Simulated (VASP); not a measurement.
# Be: kinetic-energy density

Be, P6_3/mmc (no. 194), 2 atoms in the cell. PBE; PAW potentials Be (PBE set).

## Input

INCAR:
```
  ALGO = Normal
  EDIFF = 1E-7
  ENCUT = 520
  ISIF = 2
  ISMEAR = 1
  LASPH = True
  LCHARG = True
  LREAL = False
  LTAU = True
  LWAVE = False
  NELM = 100
  PREC = Accurate
  SIGMA = 0.1
```

KPOINTS:
```
k-points
0
Gamma
  11 11 6
```

POSCAR:
```
Be
1.0
    2.2853000000      0.0000000000      0.0000000000
   -1.1426500000      1.9791278553      0.0000000000
    0.0000000000      0.0000000000      3.5842000000
Be
2
Direct
    0.6666666667      0.3333333333      0.7500000000
    0.3333333333      0.6666666667      0.2500000000
```

Commands:
```
cat potpaw_PBE.64/Be/POTCAR > POTCAR
mpirun -np 1 vasp_std > vasp.out
```

## Result

- Kinetic energy of the pseudo orbitals (eV): 40.16

VASP 6.6.1 took 4.0 s on 1 core (Intel Xeon Platinum 8488C (Sapphire Rapids)), a shared host.
